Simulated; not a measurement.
# MoC: response to strain

Aim: deform MoC (x and y strained by +2 %, z held) and compute stress, forces and field gradients with LAPW, PAW and all-electron datasets made for the crystal.

Program: an electronic-structure code. Level of theory: DFT PBE, scalar-relativistic. These are calculated values, not measurements.

1 further run of the same task is left out (set aside as unsound or not needed).

## Step 1: The starting structure

Symmetry: Fm-3m, No. 225, cubic system. Conventional cell: a = 4.368 Å, b = 4.368 Å, c = 4.368 Å, α = 90.00°, β = 90.00°, γ = 90.00°. Mo (site symmetry m-3m) is surrounded by 6 C at 2.18 Å. Around C (site symmetry m-3m) lie 6 Mo at 2.18 Å.

Structure file:

```
Mo C
1.0
     0.00000    2.18393    2.18393
     2.18393    0.00000    2.18393
     2.18393    2.18393    0.00000
Mo C
1 1
Direct
  0.00000 0.00000 0.00000
  0.50000 0.50000 0.50000
```

Atoms are numbered in the order of the input: Mo1, C2.

## Step 2: The deformed structure

Space group Fm-3m before, I4/mmm after.

## Step 3: All-electron LAPW

input.yaml

```yaml
crystal:
  lattice:
    - [0.0, 2.2276113656, 2.1839327113]
    - [2.2276113656, 0.0, 2.1839327113]
    - [2.2276113656, 2.2276113656, 0.0]
  atoms:
    - { symbol: Mo, position: [0.0, 0.0, 0.0] }
    - { symbol: C, position: [0.5, 0.5, 0.5] }
kpoints:
  mp_grid: { grid: [16, 16, 16] }
scf:
  occupations: { method: fermi_dirac, width: 0.08 }
hamiltonian:
  xc: pbe
  pseudopotentials: { kind: all_electron, lapw: { basis_error: 0.00025 } }
output:
  forces: true
  stress: true
  eigenvalues: true
```

## Step 4: PAW with frozen cores

input.yaml, as its differences from that of step 3:

```diff
@@ -14,3 +14,3 @@
   xc: pbe
-  pseudopotentials: { kind: all_electron, lapw: { basis_error: 0.00025 } }
+  pseudopotentials: { kind: paw }
 output:
@@ -19 +19,2 @@
   eigenvalues: true
+  efg: { contact_densities: true }
```

## Step 5: All-electron PAW on datasets made for the crystal

input.yaml, as its differences from that of step 4:

```diff
@@ -14,3 +14,3 @@
   xc: pbe
-  pseudopotentials: { kind: paw }
+  pseudopotentials: { kind: all_electron, datasets: crystal }
 output:
```

(Steps that only read results are left out.)

Q: Predict the outcome of this session. Wanted: pressure; largest shear or deviatoric stress.

The runs gave:

| quantity | value |
| --- | --- |
| pressure | LAPW -11.90, PAW -11.85, crystal datasets -11.90 GPa |
| largest shear or deviatoric stress (LAPW) | 5.27 GPa |

In words: The largest part of the stress beyond the pressure is 5.27 GPa in size, in the zz component; the atoms are carried along and not relaxed. No run of the undeformed cell stands beside it, so the pressure holds what the given cell had before the change. PAW: stress within 0.06 GPa of LAPW. Crystal datasets: stress within 0.01 GPa of LAPW.

Cost: 3 timed runs behind this (inputs of 2 atoms) took 4.4 to 53 s of wall time each, on one thread (processor not recorded). The program was a development build.
